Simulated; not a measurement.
# Gaps and decay in MgS/ZnSe stacks

Aim: gap, minibands and decay constants of MgS/ZnSe superlattices of several periods. The crystals are MgS zinc blende(111) and ZnSe zinc blende(111), on a common net of side 4.031 Å (+0.0 % and -0.7 % against typed lattice constants near PBE's). Layer spacings come from each crystal relaxed along the normal on that net, and the joins take the mean spacing. The stacks are then relaxed. The first steps treat the bulk crystals alone.

Calculated with an electronic-structure code; PBE DFT, plane waves, PAW files, in the first sound run; inputs show where later runs differ.

This is a report of a sequence of runs, with most program output left out.

## 1. The starting structure

Symmetry: F-43m, No. 216, cubic system. The conventional cell has a = 5.700 Å, b = 5.700 Å, c = 5.700 Å, α = 90.00°, β = 90.00°, γ = 90.00°. Nearest to Mg lie 4 S at 2.47 Å. S has 4 Mg at 2.47 Å nearest. Farther neighbours and most contacts between anions are not listed.

## 2. Relaxing along the normal, strain 0.0001, crystal MgS zinc blende(111)

The crystal is held to the common net and relaxed along the normal.

input.yaml reads:

```yaml
crystal:
  lattice:
    - [4.031, 0.0, 0.0]
    - [-2.0155, 3.4909484027, 0.0]
    - [0.0, 0.0, 9.8718471181]
  atoms:
    - { symbol: Mg, position: [0.0, 0.0, 0.0] }
    - { symbol: S, position: [0.0, 0.0, 0.25] }
    - { symbol: Mg, position: [0.3333333333, 0.6666666667, 0.3333333333] }
    - { symbol: S, position: [0.3333333333, 0.6666666667, 0.5833333333] }
    - { symbol: Mg, position: [0.6666666667, 0.3333333333, 0.6666666667] }
    - { symbol: S, position: [0.6666666667, 0.3333333333, 0.9166666667] }
kpoints:
  mp_grid: { grid: [6, 6, 4] }
scf:
  occupations: { method: fixed }
  max_iter: 120
hamiltonian:
  xc: pbe
output: {}
relax:
  f_tol: 0.01
  max_steps: 40
  cell: { fix: [a, b, angles] }
```

Run with:

```console
$ dft run input.yaml --threads 4 --pin off --max-ram 8192MiB --backend cpu --events-out ev --progress --plain --runs-dir out
```

It took 3.9 s on 4 threads of Arm Neoverse V2, shared host; peak memory 0.4 GiB; 15 s of CPU time.

Little changed from the start: no atom moved by 0.005 Å and no cell edge by 0.1 %.

This step gave:

* free energy: -8486.1617 eV
* Fermi energy: 2.973 eV
* pressure: -0.04657 GPa

## 3. The bulk crystal and its band edges, strain 0.0001, crystal MgS zinc blende(111)

The band edges of this cell are searched, off the mesh as well.

input.yaml reads:

```yaml
crystal:
  lattice:
    - [4.031, 0.0, 0.0]
    - [-2.0155, 3.4909484027, 0.0]
    - [0.0, 0.0, 9.8657735106]
  atoms:
    - { symbol: Mg, position: [0.0, 0.0, -4.56264e-05] }
    - { symbol: S, position: [0.0, 0.0, 0.2500456264] }
    - { symbol: Mg, position: [0.3333333333, 0.6666666667, 0.3332877069] }
    - { symbol: S, position: [0.3333333333, 0.6666666667, 0.5833789597] }
    - { symbol: Mg, position: [0.6666666667, 0.3333333333, 0.6666210403] }
    - { symbol: S, position: [0.6666666667, 0.3333333333, 0.9167122931] }
kpoints:
  mp_grid: { grid: [8, 8, 4] }
  band_path: { path: [VBM, CBM], npoints: 24 }
scf:
  occupations: { method: fixed }
  max_iter: 120
hamiltonian:
  xc: pbe
output:
  eigenvalues: true
checkpoint:
  write: MgS.run
  compress: false
  write_wavefunctions: false
```

The job ended after 10 s (4 threads; peak memory 0.41 GiB).

This step gave:

* free energy: -8486.1623 eV
* gap on the k-mesh: 3.366 eV
* gap on path: 3.366 eV, by band count; negative where bands overlap
* edge places on path: 0, 0 1/A along the path

Levels at VBM (eV): -2.46, -2.46, -0.25, -0.25, -0.25, -0.25, 0.00, 0.00, 0.00, 3.37, 5.06, 5.06, 7.87, 7.87, 7.87.

The searched edges give 3.37 eV, as on the mesh.

## 4. Relaxing along the normal, strain -0.0068, crystal ZnSe zinc blende(111)

System of this step: ZnSe. The structure is trigonal, space group R3m (No. 160). The conventional cell has a = 4.031 Å, b = 4.031 Å, c = 9.990 Å, α = 90.00°, β = 90.00°, γ = 120.00°. Zn has 4 Se at 2.47 to 2.50 Å nearest. Nearest to Se lie 4 Zn at 2.47 to 2.50 Å. Farther neighbours and most contacts between anions are not listed.

input.yaml reads:

```yaml
crystal:
  lattice:
    - [4.031, 0.0, 0.0]
    - [-2.0155, 3.4909484027, 0.0]
    - [0.0, 0.0, 9.989626573]
  atoms:
    - { symbol: Zn, position: [0.0, 0.0, 0.0] }
    - { symbol: Se, position: [0.0, 0.0, 0.25] }
    - { symbol: Zn, position: [0.3333333333, 0.6666666667, 0.3333333333] }
    - { symbol: Se, position: [0.3333333333, 0.6666666667, 0.5833333333] }
    - { symbol: Zn, position: [0.6666666667, 0.3333333333, 0.6666666667] }
    - { symbol: Se, position: [0.6666666667, 0.3333333333, 0.9166666667] }
kpoints:
  mp_grid: { grid: [6, 6, 4] }
scf:
  occupations: { method: fixed }
  max_iter: 120
hamiltonian:
  xc: pbe
output: {}
relax:
  f_tol: 0.01
  max_steps: 40
  cell: { fix: [a, b, angles] }
```

Wall time 10 s (4 threads); peak memory 0.5 GiB; 40 s of CPU time.

Step by step:

```
step  energy less that of the first step (eV)  largest force component (eV/Å)  pressure (GPa)  volume (Å³)
   1                                   0.0000                          0.0612            0.32       140.57
   2                                  -0.0013                          0.0338            0.44       140.26
   3                                  -0.0017                          0.0014            0.48       140.17
  4*                                  -0.0016                          0.0014            0.48       140.17
```

Relaxation steps marked * repeat the geometry before them on a plane-wave basis chosen anew for their cell, so energy and pressure can jump there.

Forces are held to the 18 operations that the run works with; a distortion that breaks them can't arise in this run.

```
conventional cell, symmetrised  before  after  change
                         a (Å)   4.031  4.031  +0.0 %
                         b (Å)   4.031  4.031  +0.0 %
                         c (Å)   9.990  9.961  -0.3 %
              volume (Å³/atom)   23.43  23.36  -0.3 %
```

Final coordinates:

```xyz
6
Lattice="4.0310 0.0000 0.0000 -2.0155 3.4909 0.0000 0.0000 0.0000 9.9610" Properties=species:S:1:pos:R:3 pbc="T T T"
Zn    0.0000    0.0000    0.0050
Se    0.0000    0.0000    2.4853
Zn    0.0000    2.3273    3.3253
Se    0.0000    2.3273    5.8056
Zn    2.0155    1.1636    6.6456
Se    2.0155    1.1636    9.1260
```

Numbers from this step:

- free energy: -26368.5992 eV
- Fermi energy: 6.442 eV
- pressure: 0.4773 GPa

The relaxation ends with a largest force component of 0.0014 eV/Å.

## 5. Band edges, strain -0.0068, crystal ZnSe zinc blende(111)

The band edges of the next crystal.

input.yaml reads:

```yaml
crystal:
  lattice:
    - [4.031, 0.0, 0.0]
    - [-2.0155, 3.4909484027, 0.0]
    - [0.0, 0.0, 9.9610054811]
  atoms:
    - { symbol: Zn, position: [0.0, 0.0, 0.0004989082] }
    - { symbol: Se, position: [0.0, 0.0, 0.2495010918] }
    - { symbol: Zn, position: [0.3333333333, 0.6666666667, 0.3338322416] }
    - { symbol: Se, position: [0.3333333333, 0.6666666667, 0.5828344251] }
    - { symbol: Zn, position: [0.6666666667, 0.3333333333, 0.6671655749] }
    - { symbol: Se, position: [0.6666666667, 0.3333333333, 0.9161677584] }
kpoints:
  mp_grid: { grid: [8, 8, 4] }
  band_path: { path: [VBM, CBM], npoints: 24 }
scf:
  occupations: { method: fixed }
  max_iter: 120
hamiltonian:
  xc: pbe
output:
  eigenvalues: true
checkpoint:
  write: ZnSe.run
  compress: false
  write_wavefunctions: false
```

Wall time 17 s (4 threads); peak memory 0.52 GiB; 65 s of CPU time.

Numbers from this step:

- free energy: -26368.6069 eV
- Fermi energy: 6.440 eV
- gap on the k-mesh: 1.167 eV
- gap on path: 1.167 eV, by band count; negative where bands overlap

Levels at VBM (eV): -6.47, -6.46, -6.46, -6.40, -6.40, -6.40, -6.40, -6.29, -6.29, -6.12, -6.12, -6.11, -6.11, -6.11, -6.11, -4.00, -4.00, -0.64, -0.64, -0.64, -0.64, -0.05, 0.00, 0.00, 1.17, 2.67, 2.67, 5.74, 5.84, 5.84, 6.50, 6.50, 6.50.

The searched edges give 1.17 eV, as on the mesh.

## 6. Relaxing the interfaces, stack MgS 6 / ZnSe 6, atomic layers of each crystal 6×6

System of this step: MgS (6) / ZnSe (6). The cell holds 12 atoms: 3 S, 3 Mg, 3 Se and 3 Zn. Cell: a = 4.031 Å, b = 4.031 Å, c = 19.827 Å, α = 90.0°, β = 90.0°, γ = 120.0°. Regions: 0: MgS, 6 atoms (3 S and 3 Mg); 1: ZnSe, 6 atoms (3 Se and 3 Zn). The structure's axis is c.

The stack is relaxed at a fixed cell, since the spacings at the joins were only estimated. The total length stays as laid.

input.yaml reads:

```yaml
crystal:
  lattice:
    - [4.031, 0.0, 0.0]
    - [-2.0155, 3.4909484027, 0.0]
    - [0.0, 0.0, 19.8267789917]
  atoms:
    - { symbol: S, position: [0.0, 0.0, 0.0] }
    - { symbol: Mg, position: [0.3333333333, 0.6666666667, 0.0414211261] }
    - { symbol: S, position: [0.3333333333, 0.6666666667, 0.1658661335] }
    - { symbol: Mg, position: [0.6666666667, 0.3333333333, 0.2072872596] }
    - { symbol: S, position: [0.6666666667, 0.3333333333, 0.3317322669] }
    - { symbol: Mg, position: [0.0, 0.0, 0.373153393] }
    - { symbol: Se, position: [0.0, 0.0, 0.4979254444] }
    - { symbol: Zn, position: [0.3333333333, 0.6666666667, 0.5402935489] }
    - { symbol: Se, position: [0.3333333333, 0.6666666667, 0.6653926442] }
    - { symbol: Zn, position: [0.6666666667, 0.3333333333, 0.7077607488] }
    - { symbol: Se, position: [0.6666666667, 0.3333333333, 0.8328598441] }
    - { symbol: Zn, position: [0.0, 0.0, 0.8752279487] }
kpoints:
  mp_grid: { grid: [8, 8, 2] }
scf:
  occupations: { method: fixed }
  max_iter: 120
hamiltonian:
  xc: pbe
output:
  eigenvalues: false
  forces: true
relax:
  f_tol: 0.02
  max_steps: 40
```

Elapsed: 24 s, on 4 threads; peak memory 0.86 GiB.

Relaxation path:

```
step  energy less that of the first step (eV)  largest force component (eV/Å)
   1                                   0.0000                          0.7335
   2                                  -0.0759                          0.2245
   3                                  -0.0803                          0.0283
   4                                  -0.0804                          0.0029
```

The run keeps the 6 symmetry operations that it works with, so distortions that break them were not tested.

The atoms that moved most (Å):

```
atom     dx     dy      dz  length
 Mg6  0.000  0.000  -0.074   0.074
Zn12  0.000  0.000   0.072   0.072
 Mg2  0.000  0.000  -0.069   0.069
 Mg4  0.000  0.000  -0.069   0.069
 Zn8  0.000  0.000   0.067   0.067
  S5  0.000  0.000  -0.066   0.066
 Se9  0.000  0.000   0.066   0.066
  S3  0.000  0.000  -0.065   0.065
```

Numbers from this step:

```yaml
free_energy: -34854.7185 eV
fermi_energy: 5.253 eV
```

The largest force component on a free atom ends at 0.0029 eV/Å.

## 7. Band edges of the superlattice, atomic layers of each crystal 6×6, k-mesh 8×8×2

The band edges of this cell are searched, off the mesh as well. The next step's energy window follows from its gap.

input.yaml reads:

```yaml
crystal:
  lattice:
    - [4.031, 0.0, 0.0]
    - [-2.0155, 3.4909484027, 0.0]
    - [0.0, 0.0, 19.8267789917]
  atoms:
    - { symbol: S, position: [0.0, 0.0, -0.0021477161] }
    - { symbol: Mg, position: [0.3333333333, 0.6666666667, 0.0379290636] }
    - { symbol: S, position: [0.3333333333, 0.6666666667, 0.1625700995] }
    - { symbol: Mg, position: [0.6666666667, 0.3333333333, 0.2038237559] }
    - { symbol: S, position: [0.6666666667, 0.3333333333, 0.3283953913] }
    - { symbol: Mg, position: [0.0, 0.0, 0.3694389751] }
    - { symbol: Se, position: [0.0, 0.0, 0.5007420377] }
    - { symbol: Zn, position: [0.3333333333, 0.6666666667, 0.5436876514] }
    - { symbol: Se, position: [0.3333333333, 0.6666666667, 0.6687113349] }
    - { symbol: Zn, position: [0.6666666667, 0.3333333333, 0.7108838045] }
    - { symbol: Se, position: [0.6666666667, 0.3333333333, 0.836043157] }
    - { symbol: Zn, position: [0.0, 0.0, 0.8788428033] }
kpoints:
  mp_grid: { grid: [8, 8, 2] }
  band_path: { path: [VBM, CBM], npoints: 24 }
scf:
  occupations: { method: fixed }
  max_iter: 120
hamiltonian:
  xc: pbe
output:
  eigenvalues: true
  write_potential: true
  write_density: true
  volumetric_format: npy
  elf: true
```

Run time: 48 s. Hardware: 4 threads; peak memory 1.1 GiB; 3.2 min of CPU time.

This step gave:

```yaml
free_energy: -34854.7187 eV
gap_on_the_k_mesh: 1.636 eV
gap_on_path: 1.636 eV, by band count; negative where bands overlap
edge_places_on_path: 0, 0.006602 1/A along the path
```

The electronic bands at the labelled points (eV, zero at the Fermi level (highest filled level under fixed occupations); v1 is the highest filled band, c1 the lowest empty one):

```
  point     v4     v3    v2    v1    c1    c2    c3    c4
    VBM  -0.28  -0.28  0.00  0.00  1.64  2.60  2.71  3.01
halfway  -0.28  -0.28  0.00  0.00  1.64  2.60  2.71  3.01
    CBM  -0.28  -0.28  0.00  0.00  1.64  2.60  2.71  3.01
```

Electrostatic potential energy in the ca plane at fractional y = 0.000, with atoms of S and Mg and Se and Zn within 0.2 Å of it. With pseudopotentials it is smooth inside the atoms' cores, unlike the true potential.

Ten even steps from '0' (-15 eV) to '9' (10 eV), each cell a mean:
```
17999999999999874000057414522899999999999998
58999999999999986311378720115899999999999998
88999999988999998766789875468999999999999999
88899998888899998888899998888899998888899999
77889988777899998899999999888889998777889998
77889987777899988899999999888889988777889998
78899988878899998888999999888899998878899998
88999999888899998877889987778999999888999999
78999999999999987533578852137999999999999999
38999999999999985100167512303899999999999998
17999999999999874000057315531799999999999998
```
Columns run along c (16.0 Å, from fractional 0.03 to 0.84 of the cell; values clipped at the 3rd and 97th percentile), rows up along a (4.0 Å). Atoms in or near the plane, at fractional coordinates: Mg at (0.37, 0.00), Se at (0.50, 0.00).

ELF in the ca plane at fractional y = 0.000, with atoms of S and Mg and Se and Zn within 0.2 Å of it. It is the smooth field of the valence electrons, not physical close to the nuclei.

Ten even steps from '0' (0.01) to '9' (0.86), each cell a mean:
```
98510000000000000344319984378730000000000001
98400011110000111122018998898620001111000012
96200245542001355310015788887410023432100123
53112578863102578864101355653211256664211246
10014799973113678886200012221111467864211357
00025799973113678886200001111112478864211357
31013689974102578875200133432111367764211256
85101456753001467642113577775310135553210135
97300123321000232111017888898520012221100012
98400000000000000244218986688730000000000001
88510000000000000433319983168740000000000001
```
Columns run along c (16.0 Å, from fractional 0.03 to 0.84 of the cell), rows up along a (4.0 Å). Atoms in or near the plane, at fractional coordinates: Mg at (0.37, 0.00), Se at (0.50, 0.00).

Valence density in the ca plane at fractional y = 0.000, with atoms of S and Mg and Se and Zn within 0.2 Å of it. It is the smooth field of the valence electrons, not physical close to the nuclei.

Ten steps, logarithmic in the rise over the least value, from '0' (0 e/Å³) to '9' (33 e/Å³), each cell a mean:
```
00000000478401248852100000000000000258731232
00000000133100124431000000000000000124311122
00000000000000011211000000000000000111100011
00000000100000000110000000110000000110000000
10000001100000000000000001111000001110000000
10000011100000000000000001111000001110000000
10000001100000000000000001111000001110000000
00000000000000011110000000000000000111000001
00000000011000122321000000000000000112210112
00000000266201236642100000000000000146521123
00000000589511259962100000000000000269841232
```
Columns run along c (16.0 Å, from fractional 0.19 to 1.00 of the cell), rows up along a (4.0 Å). Atoms in or near the plane, at fractional coordinates: S at (0.00, 0.00), Mg at (0.37, 0.00), Se at (0.50, 0.00), Zn at (0.88, 0.00).

The searched edges give 1.64 eV, as on the mesh.

[end of part 1 of 3]

[Logs are printed without paths, hosts, clocks, repeated set-up lines and the standing remarks that a program may print on its own settings, such as how far it seeks lower states.]

[Hosts, paths, dates, database ids (printed as entryN), source tags and the programs' standing remarks are cut or masked in the printed files.]
